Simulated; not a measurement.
Level of theory: DFT PBE, scalar-relativistic, plane waves, PAW. Cutoff 420 eV, Γ-centred meshes of about 0.25 Å⁻¹ or finer for metals and 0.3 Å⁻¹ for insulators (2π included), Gaussian smearing. No spin polarisation.

These are static total energies at zero pressure.

Two relaxed structures of AlAs₅:

A.

```yaml
crystal:
  lattice:
    - [4.36993, 0.00000, 0.00000]
    - [-2.18497, 3.78447, 0.00000]
    - [0.00000, 0.00000, 8.85507]
  atoms:
    - { symbol: Al, position: [0.00000, 0.00000, 0.00000] }
    - { symbol: As, position: [0.33333, 0.66667, 0.36098] }
    - { symbol: As, position: [0.33333, 0.66667, 0.63902] }
    - { symbol: As, position: [0.00000, 0.00000, 0.70257] }
    - { symbol: As, position: [0.00000, 0.00000, 0.29742] }
    - { symbol: As, position: [0.66667, 0.33333, 0.00000] }
```

B.

```yaml
crystal:
  lattice:
    - [3.86101, 0.00000, 0.00000]
    - [-1.93051, 3.34374, 0.00000]
    - [0.00000, 0.00000, 11.18928]
  atoms:
    - { symbol: Al, position: [0.00000, 0.00000, 0.99037] }
    - { symbol: As, position: [0.33333, 0.66667, 0.06726] }
    - { symbol: As, position: [0.00000, 0.00000, 0.75695] }
    - { symbol: As, position: [0.33333, 0.66667, 0.64430] }
    - { symbol: As, position: [0.66667, 0.33333, 0.28703] }
    - { symbol: As, position: [0.00000, 0.00000, 0.40310] }
```

Task: Which is lower in energy, and by how much?

Result: B is lower, by 113 meV/atom. A has space group P-6m2 (No. 187), 24.4 Å³/atom and no gap on its mesh; B has space group P3m1 (No. 156), 24.1 Å³/atom and no gap. Counting As atoms around Al (those within 1.25 times the shortest such distance or 1.15 times the sum of covalent radii; a plus sign parts nearer from farther groups), A has Al 5 and B has Al 3+1. A and B both hold As–As nets. In A, Al has 5 As at 2.52–2.63 Å; As on a site of symmetry 3m is surrounded by 4 As at 2.46–2.58 Å; As on a second site of symmetry 3m has 3 As at 2.58 Å and 1 Al at 2.63 Å; 1 more site not described. In B, Al has 3 As at 2.39 Å and 1 As at 2.61 Å; As on its first site has 3 Al at 2.39 Å; around As on its second site lie 3 As at 2.56 Å and 1 Al at 2.61 Å; 3 more sites not described. Both come from trial cells of a structure search, whose lowest cell (P-3m1, 24.0 Å³/atom) lies 56 meV/atom below the lower of the two.

No dispersion correction is applied, so the spacing and binding between layers, chains or molecules are poorly described (P3m1), and this can change margins and order among such cells. Cells relaxed within their symmetry can be saddle points. Some structure types and database cells were kept out of the candidates from the start, so a known form may be missing.

The preference for B probably comes from local bonding that suits both elements better. In A, aluminium sits in a trigonal bipyramid, with three arsenic neighbours in a flat sheet and two weaker axial contacts. The in-plane arsenic is forced planar, and the arsenic layers are cross-linked so that their atoms exceed the three bonds arsenic normally forms. B instead has a buckled Al–As sheet with short 2.39 Å bonds, capped by an arsenic bilayer through a longer, dative-like contact at 2.61 Å, while a second arsenic bilayer stands apart, much as in grey arsenic. With lone pairs on the three-bonded arsenic atoms, B satisfies a simple octet count; A does not.

That count would allow a gap in B, so its absence suggests overlap between bands of the arsenic layers, as in semimetallic elemental arsenic, though PBE's tendency to underestimate gaps may contribute. B is still not the ground state, as another cell lies 56 meV/atom lower, and the comparison leaves open whether any of these cells would resist separation into AlAs and arsenic.

Cost: 3 of the runs behind this (PBE cell relaxation; inputs of 6 to 12 atoms) took 94 s to 7.3 min of wall time each, on 1 to 4 threads of AMD EPYC 7R43 (Zen 3). Launch command of the longest: `dft run input.yaml --threads 1 --pin off --max-ram 2560MiB --backend cpu --events-out ev --progress --plain --runs-dir out`. The hosts were shared, so the times are rough. The program was a development build.
